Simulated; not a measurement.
# Be₂CdSe₃: competing structures

Method: DFT PBE, scalar-relativistic, plane waves, PAW. Settings: cutoff 420 eV, Γ-centred meshes spaced at most about 0.3 Å⁻¹ (2π included), Gaussian smearing. No spin polarisation.

Energies over the elements count from the elements' standard structures at the same level, with no fitted energy shifts.

Temperature and zero-point effects are left out. Only the structures computed here compete, so a lower one can exist. Kohn–Sham gaps at this level usually fall short of measured ones. The reference form of Se is held partly by dispersion forces, which this level lacks.

Invented guesses were relaxed alike, and ends that match in structure were merged. ΔE counts from the first row. Coordination counts Se atoms around Be and Cd (those within 1.25 times the shortest such distance or 1.15 times the sum of covalent radii, 1.27 where that leaves under three). The ends were matched against large subsets of the Crystallography Open Database and the Materials Project, so a missing match doesn't prove that a structure is unreported.

```tsv
#	reached from	type and space group	atoms	Å³/atom	coordination	ΔE (meV/atom)	gap on mesh (eV)	in databases
1	a cell proposed by chemical analogy	Cmc2_1 (No. 36)	12	20.7	Be 4, Cd 4	0	2.35	no match
2	a cell proposed by chemical analogy	Imm2 (No. 44)	6	20.7	Be 4, Cd 4	16	2.00	no match
3	a cell proposed by chemical analogy	I-4m2 (No. 119)	6	20.9	Be 4, Cd 4	40	1.89	no match
4	a cell proposed by chemical analogy	P3m1 (No. 156)	6	21.1	Be 4, Cd 4	86	1.44	no match
5	a cell proposed by chemical analogy	P6_3mc (No. 186)	12	21.0	Be 4, Cd 4	90	1.40	no match
```

The lowest: Space group Cmc2_1 (No. 36), orthorhombic, a = 11.644 Å, b = 6.734 Å, c = 6.324 Å. Be has 4 Se at 2.25–2.27 Å; around Cd lie 4 Se at 2.66–2.67 Å; Se on a site of symmetry 1 is surrounded by 3 Be at 2.25–2.27 Å and 1 Cd at 2.67 Å; around Se on a site of symmetry m lie 2 Be at 2.25 Å and 2 Cd at 2.66–2.67 Å. Its energy over the elements is −0.713 eV/atom. It lies below the elements, which doesn't yet make it stable against other compounds or structures. An observed structure of this formula, if there is one, may be missing.

```
Be Cd Se
1.0
     5.82191   -3.36701    0.00000
     5.82191    3.36701    0.00000
     0.00000    0.00000    6.32447
Be Cd Se
4 2 6
Direct
  0.16870 0.48598 0.50699
  0.48598 0.16870 0.00699
  0.83130 0.51402 0.00699
  0.51402 0.83130 0.50699
  0.17685 0.82315 0.00363
  0.82315 0.17685 0.50362
  0.54420 0.83651 0.86475
  0.16349 0.45580 0.86475
  0.78701 0.21299 0.92289
  0.45580 0.16349 0.36475
  0.83651 0.54420 0.36475
  0.21299 0.78701 0.42289
```

The second: Space group Imm2 (No. 44), orthorhombic, a = 3.829 Å, b = 11.623 Å, c = 5.587 Å. Be has 4 Se at 2.24–2.29 Å; Cd has 4 Se at 2.64–2.66 Å; Se on a site of symmetry mm2 is surrounded by 2 Be at 2.24 Å and 2 Cd at 2.64 Å; Se on a site of symmetry m is surrounded by 3 Be at 2.25–2.29 Å and 1 Cd at 2.66 Å. Counting Se atoms around Be and Cd, the first and the second both have Be 4, Cd 4. Cells relaxed within their symmetry can be saddle points.

```yaml
crystal:
  lattice:
    - [-1.91427, 5.81127, 2.79374]
    - [1.91427, -5.81127, 2.79374]
    - [1.91427, 5.81127, -2.79374]
  atoms:
    - { symbol: Be, position: [0.32932, 0.00111, 0.32821] }
    - { symbol: Be, position: [0.67290, 0.00111, 0.67179] }
    - { symbol: Cd, position: [0.00801, 0.00801, 0.00000] }
    - { symbol: Se, position: [0.68189, 0.18189, 0.50000] }
    - { symbol: Se, position: [0.46682, 0.27893, 0.18788] }
    - { symbol: Se, position: [0.09105, 0.27893, 0.81212] }
```

Some types were kept out of the candidates beforehand, so the set may lack a known form.
